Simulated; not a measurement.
# Mo/AlN/Mo: conductance against the thickness of the layer, part 2 of 6

How fast does the current through Mo/AlN/Mo fall with each added layer? Both electrodes are Mo bcc(001); the barrier is AlN zinc blende(001) (N and N faces). In the first transport cell, after relaxation, the nearest pair of electrode and barrier is Mo–N at 2.11 Å, at a slant, at the lower face and Mo–N at 2.16 Å, at a slant, at the upper one. All share a net of side 3.15 Å, which strains the lower electrode by +0.0 % and the barrier by +1.2 %, against typed lattice constants near PBE's. The first steps treat the bulk electrodes alone.

PBE DFT, plane waves, PAW files (the session's first sound run).

So far: Starting point; The strained electrode.

## 3. Relaxation

System of this step: Mo/AlN/Mo. The cell holds 17 atoms: 8 Mo, 5 N and 4 Al. Cell: a = 3.150 Å, b = 3.150 Å, c = 37.526 Å, α = 90.0°, β = 90.0°, γ = 90.0°. Vacuum lies along c.

Tunnelling depends exponentially on distance, so the interfaces are relaxed first. A short slab in vacuum serves: only the barrier and the layers next to it are taken over, and later cells can add or drop layers in the barrier's middle. The dipole correction removes the field that unlike faces would set up across the vacuum.

input.yaml reads:

```yaml
crystal:
  lattice:
    - [3.15, 0.0, 0.0]
    - [0.0, 3.15, 0.0]
    - [0.0, 0.0, 37.5255562483]
  atoms:
    - { symbol: Mo, position: [0.5, 0.5, 0.2131880457] }
    - { symbol: Mo, position: [0.0, 0.0, 0.2551594422] }
    - { symbol: Mo, position: [0.5, 0.5, 0.2971308387] }
    - { symbol: Mo, position: [0.0, 0.0, 0.3391022352] }
    - { symbol: "N", position: [0.5, 0.0, 0.3837683027] }
    - { symbol: Al, position: [0.5, 0.5, 0.412826227] }
    - { symbol: "N", position: [0.0, 0.5, 0.4418841513] }
    - { symbol: Al, position: [0.0, 0.0, 0.4709420757] }
    - { symbol: "N", position: [0.5, 0.0, 0.5] }
    - { symbol: Al, position: [0.5, 0.5, 0.5290579243] }
    - { symbol: "N", position: [0.0, 0.5, 0.5581158487] }
    - { symbol: Al, position: [0.0, 0.0, 0.587173773] }
    - { symbol: "N", position: [0.5, 0.0, 0.6162316973] }
    - { symbol: Mo, position: [0.0, 0.0, 0.6608977648] }
    - { symbol: Mo, position: [0.5, 0.5, 0.7028691613] }
    - { symbol: Mo, position: [0.0, 0.0, 0.7448405578] }
    - { symbol: Mo, position: [0.5, 0.5, 0.7868119543] }
kpoints:
  mp_grid: { grid: [8, 8, 1] }
scf:
  occupations: { method: fermi_dirac, width: 0.1 }
  max_iter: 150
hamiltonian:
  xc: pbe
efield:
  axis: 3
  dipole_correction: true
relax:
  f_tol: 0.04
  max_steps: 60
output:
  forces: true
```

Command:

```
$ dft run input.yaml --threads 4 --pin off --max-ram 12288MiB --backend cpu --events-out ev --progress --plain --runs-dir out
```

Numbers of over 12 decimals in the logs are rounded to 6 here.

What it wrote:

```text
[...]
Crystal: 17 atoms, lattice volume = 372.347 Å³
Basis set: ecut = 420 eV, 7333 PW (Γ), exchange–correlation on 48×48×512 points (8 copies of the dense FFT grid, shifted against one another)
Bands: 92, of which v1, the nominal top of the filled ones, is band 75 counted from 1 (74 counted from 0)
Symmetry: 4 space group operations
[...]
k-points: 25 of 64
[...]
SCF iter   1: F=—  HF=-43722.564296 eV  |F-HF|=—  |Δ(HF+E_count)|=         —  Δρ=1.49e-2  dr2=3.55e1  ethr=1.77e-3  p=-0.016 e·Å  D=-7.64e-3 V/Å  ΔV_dip=0.29 eV  dr2_dipole=3.19e1  V_vac-E_F(+/−)=4.37/4.08 eV  ⟨swp⟩=8.9  Hψ=11093  notcnv=0
efield: sawtooth ramp at fractional position 0.9500 (placed from the atoms, in the widest stretch of the axis that holds none; the zero of the levels goes with the place), width 0.1000; the density the first Hamiltonian is built on has a dipole p = -0.016 e·Å; the dipole correction subtracts the counter field D = -7.64e-3 V/Å, which shifts the + side's vacuum level by +0.29 eV against the − side's; the planar-averaged density in the ramp window peaks in size at 7.5e-5 e/Å³
[...]
SCF iter   2: F=—  HF=-43722.310256 eV  |F-HF|=—  |Δ(HF+E_count)|=   2.54e-1  Δρ=6.52e-3  dr2=6.98e-1  ethr=1.77e-3  p=0.005 e·Å  D=2.30e-3 V/Å  ΔV_dip=-0.09 eV  dr2_dipole=3.33e-2  V_vac-E_F(+/−)=3.82/3.90 eV  ⟨swp⟩=2.1  Hψ=3011  notcnv=0
[...]
SCF iter   7: F=-43722.277682 eV  HF=-43722.277686 eV  |F-HF|=3.94e-6  |Δ(HF+E_count)|=   1.52e-5  Δρ=4.57e-5  dr2=1.23e-5  ethr=2.68e-8  p=-0.001 e·Å  D=-7.23e-4 V/Å  ΔV_dip=0.03 eV  dr2_dipole=3.22e-8  V_vac-E_F(+/−)=3.92/3.89 eV  ⟨swp⟩=4.7  Hψ=7430  notcnv=0
WARN: efield: at this solve's end the planar-averaged density reaches 1.18e-5 e/Å³ inside the ramp window [0.9234, 0.0766] (bound 1e-5 e/Å³); the window's nearer edge stands 5.12 Å from this solve's nearest atom along the axis. Its work functions, free energy, forces, stress, dipole, levels and responses can be off, and this figure does not tell by how much. A short vacuum, a low `basis.ecutwfc` or `basis.ecutrho_ratio` and negative occupations (`scf.occupations.method`) can put density there. See the manual's quickstart, § The vacuum guard
SCF 1 converged in 7 iterations: F = -43722.277682 eV  dr2 = 1.23e-5
[...]
relax step   1: F+E_penalty+E_count = -43722.27768175 eV  Δ(F+E_penalty+E_count) = +0.000e0 eV  max|allowed force component| = 2.390e0 eV/Å  Δτ_max = 0.0000 Å  (7 SCF iters, dr2 threshold 4.00e-5 eV, accepted)
[...]
SCF iter   1: F=—  HF=-43723.111631 eV  |F-HF|=—  |Δ(HF+E_count)|=         —  Δρ=1.54e-2  dr2=3.11e0  ethr=2.04e-3  p=-0.001 e·Å  D=-7.23e-4 V/Å  ΔV_dip=0.03 eV  dr2_dipole=1.72e-1  V_vac-E_F(+/−)=3.91/3.88 eV  ⟨swp⟩=1.0  Hψ=8597  notcnv=0
efield: sawtooth ramp at fractional position 0.9500 (handed on by an earlier solve), width 0.1000; the density the first Hamiltonian is built on has a dipole p = -0.001 e·Å; the dipole correction subtracts the counter field D = -7.23e-4 V/Å, which shifts the + side's vacuum level by +0.03 eV against the − side's; the planar-averaged density in the ramp window peaks in size at 9.9e-6 e/Å³
[...]
SCF iter   2: F=—  HF=-43723.055417 eV  |F-HF|=—  |Δ(HF+E_count)|=   5.62e-2  Δρ=1.15e-2  dr2=1.17e0  ethr=2.04e-3  p=-0.001 e·Å  D=-3.71e-4 V/Å  ΔV_dip=0.01 eV  dr2_dipole=3.50e-4  V_vac-E_F(+/−)=3.86/3.85 eV  ⟨swp⟩=2.7  Hψ=4345  notcnv=0  defer=1
[...]
SCF iter   7: F=-43722.933892 eV  HF=-43722.933898 eV  |F-HF|=6.73e-6  |Δ(HF+E_count)|=   8.11e-6  Δρ=4.92e-5  dr2=1.26e-5  ethr=5.80e-8  p=-0.001 e·Å  D=-3.25e-4 V/Å  ΔV_dip=0.01 eV  dr2_dipole=2.84e-8  V_vac-E_F(+/−)=3.91/3.90 eV  ⟨swp⟩=4.1  Hψ=6781  notcnv=0
SCF 2 converged in 7 iterations: F = -43722.933892 eV  dr2 = 1.26e-5
relax step   2: F+E_penalty+E_count = -43722.93389167 eV  Δ(F+E_penalty+E_count) = -6.562e-1 eV  max|allowed force component| = 1.512e0 eV/Å  Δτ_max = 0.1948 Å  (7 SCF iters, dr2 threshold 1.00e-4 eV, accepted)
SCF iter   1: F=—  HF=-43723.446160 eV  |F-HF|=—  |Δ(HF+E_count)|=         —  Δρ=1.91e-2  dr2=1.25e1  ethr=3.10e-3  p=-0.001 e·Å  D=-3.25e-4 V/Å  ΔV_dip=0.01 eV  dr2_dipole=4.47e-1  V_vac-E_F(+/−)=3.83/3.82 eV  ⟨swp⟩=5.2  Hψ=5479  notcnv=0  defer=1
[...]
SCF iter   7: F=-43723.177336 eV  HF=-43723.177342 eV  |F-HF|=6.27e-6  |Δ(HF+E_count)|=   1.20e-5  Δρ=4.76e-5  dr2=2.33e-5  ethr=6.71e-8  p=-0.002 e·Å  D=-1.01e-3 V/Å  ΔV_dip=0.04 eV  dr2_dipole=9.98e-7  V_vac-E_F(+/−)=3.86/3.82 eV  ⟨swp⟩=3.0  Hψ=8658  notcnv=0
SCF 3 converged in 7 iterations: F = -43723.177336 eV  dr2 = 2.33e-5
relax step   3: F+E_penalty+E_count = -43723.17733570 eV  Δ(F+E_penalty+E_count) = -2.434e-1 eV  max|allowed force component| = 4.034e-1 eV/Å  Δτ_max = 0.1947 Å  (7 SCF iters, dr2 threshold 1.00e-4 eV, accepted)
[...]
relax step   4: F+E_penalty+E_count = -43723.20633942 eV  Δ(F+E_penalty+E_count) = -2.900e-2 eV  max|allowed force component| = 1.355e-1 eV/Å  Δτ_max = 0.0720 Å  (8 SCF iters, dr2 threshold 1.16e-5 eV, accepted)
[...]
relax step   5: F+E_penalty+E_count = -43723.20212551 eV  Δ(F+E_penalty+E_count) = +4.214e-3 eV  max|allowed force component| = 2.441e-1 eV/Å  Δτ_max = 0.0258 Å  (8 SCF iters, rejected (line search))
SCF iter   1: F=—  HF=-43723.211747 eV  |F-HF|=—  |Δ(HF+E_count)|=         —  Δρ=1.83e-3  dr2=3.88e-2  ethr=4.20e-4  p=-0.002 e·Å  D=-8.72e-4 V/Å  ΔV_dip=0.03 eV  dr2_dipole=2.79e-3  V_vac-E_F(+/−)=3.87/3.84 eV  ⟨swp⟩=2.1  Hψ=3389  notcnv=0  defer=2
[...]
SCF iter   8: F=-43723.209278 eV  HF=-43723.209278 eV  |F-HF|=1.72e-8  |Δ(HF+E_count)|=   1.02e-7  Δρ=2.63e-6  dr2=4.32e-8  ethr=6.71e-11  p=-0.002 e·Å  D=-8.57e-4 V/Å  ΔV_dip=0.03 eV  dr2_dipole=1.40e-9  V_vac-E_F(+/−)=3.88/3.84 eV  ⟨swp⟩=5.0  Hψ=7850  notcnv=0
SCF 6 converged in 8 iterations: F = -43723.209278 eV  dr2 = 4.32e-8
relax step   6: F+E_penalty+E_count = -43723.20927829 eV  Δ(F+E_penalty+E_count) = -2.939e-3 eV  max|allowed force component| = 3.169e-2 eV/Å  Δτ_max = 0.0126 Å  (8 SCF iters, accepted)
SCF converged after 8 iterations
Free energy (F): -43723.209278 eV
[...]
Internal energy: -43722.930622 eV  (E = F + TS)
E sigma→0 (E₀):  -43723.069950 eV
Entropy (-TS):   -0.278656 eV (-16.392 meV/atom)
Fermi energy:    7.644851 eV
Dipole field:    D = -0.000894 V/Å  (p = -0.001839 e·Å, saw-weighted, corrected)
Work function:   Φ+ = 3.8753 eV   Φ− = 3.8418 eV
Levels:          The Fermi level and band energies are counted from a zero that moves with the ramp; work functions are not
[...]
--- Forces (eV/Å), atoms counted from 1 ---
  atom   1  Mo     0.00000000     0.00000000     0.00240337
  atom   2  Mo     0.00000000     0.00000000     0.00183036
  atom   3  Mo     0.00000000     0.00000000     0.02234180
  atom   4  Mo    -0.00000000     0.00000000    -0.02104649
  atom   5  N      0.00000000     0.00000000     0.03072342
  atom   6  Al    -0.00000000     0.00000000    -0.01003042
  atom   7  N      0.00000000     0.00000000     0.02256231
  atom   8  Al    -0.00000000     0.00000000    -0.02372705
  atom   9  N      0.00000000     0.00000000     0.02060257
  atom  10  Al    -0.00000000     0.00000000    -0.02371054
  atom  11  N      0.00000000     0.00000000     0.01452066
  atom  12  Al    -0.00000000     0.00000000    -0.02649400
  atom  13  N      0.00000000     0.00000000     0.03044138
  atom  14  Mo    -0.00000000     0.00000000    -0.03168812
  atom  15  Mo     0.00000000     0.00000000     0.00081789
  atom  16  Mo    -0.00000000     0.00000000    -0.00864576
  atom  17  Mo    -0.00000000     0.00000000    -0.00085571
  max |Σ_I F_I| component: 4.57e-5 eV/Å
--- Relaxed structure (6 steps of the walk, 5 accepted, 0 SCFs on fresh bases) ---
  F+E_penalty+E_count = -43723.20927829 eV   max|allowed force component| = 3.169e-2 eV/Å
  atoms:
    - { symbol: Mo, position: [0.500000, 0.500000, 0.223054] }
    - { symbol: Mo, position: [9.704217067052991e-18, 0.0, 0.260051] }
    - { symbol: Mo, position: [0.500000, 0.500000, 0.303087] }
    - { symbol: Mo, position: [1.3448889308142275e-17, 0.0, 0.345881] }
    - { symbol: N, position: [0.500000, 0.0, 0.383258] }
    - { symbol: Al, position: [0.500000, 0.500000, 0.411477] }
    - { symbol: N, position: [-1.944058721181533e-18, 0.500000, 0.440904] }
    - { symbol: Al, position: [-2.5579079068884636e-18, 0.0, 0.469653] }
    - { symbol: N, position: [0.500000, 0.0, 0.498928] }
    - { symbol: Al, position: [0.500000, 0.500000, 0.527667] }
    - { symbol: N, position: [-2.3841646021224992e-18, 0.500000, 0.556914] }
    - { symbol: Al, position: [-2.9989229567195657e-18, 0.0, 0.585662] }
    - { symbol: N, position: [0.500000, 0.0, 0.617153] }
    - { symbol: Mo, position: [-8.87029521463843e-18, 0.0, 0.656427] }
    - { symbol: Mo, position: [0.500000, 0.500000, 0.699225] }
    - { symbol: Mo, position: [-5.962433141920957e-18, 0.0, 0.741835] }
    - { symbol: Mo, position: [0.500000, 0.500000, 0.778825] }
```

Elapsed: 2.2 min, on 4 threads of Arm Neoverse V1, shared host; peak memory 1.4 GiB.

This run has no spin polarisation although its electron count is odd.

Step by step:

| step | energy less that of the first step (eV) | largest force component (eV/Å) |
| --- | --- | --- |
| 1 | 0.0000 | 2.3902 |
| 2 | -0.6562 | 1.5120 |
| 3 | -0.8997 | 0.4034 |
| 4 | -0.9287 | 0.1355 |
| 5 | -0.9244 | 0.2441 |
| 6 | -0.9316 | 0.0317 |

Relaxation step 5 was tried and not accepted.

Forces are held to the 4 operations that the run works with; a distortion that breaks them can't arise in this run.

The atoms that moved most (Å):

```
atom     dx     dy      dz  length
 Mo1  0.000  0.000   0.370   0.370
Mo17  0.000  0.000  -0.300   0.300
 Mo4  0.000  0.000   0.254   0.254
 Mo3  0.000  0.000   0.224   0.224
 Mo2  0.000  0.000   0.184   0.184
Mo14  0.000  0.000  -0.168   0.168
Mo15  0.000  0.000  -0.137   0.137
Mo16  0.000  0.000  -0.113   0.113
```

Numbers from this step:

| Quantity | Value |
| --- | --- |
| free energy | -43723.2093 eV |
| Fermi energy | 7.645 eV |

The largest force component on a free atom ends at 0.032 eV/Å. At one or more of this run's solves the program warned of density in the dipole ramp over its bound, where dipole, forces and levels can be off.

(Part 2 of 6 ends here.)

[Logs are printed without paths, hosts, clocks, repeated set-up lines and the standing remarks that a program may print on its own settings, such as how far it seeks lower states.]

[Hosts, paths, dates, database ids (printed as entryN), source tags and the programs' standing remarks are cut or masked in the printed files.]
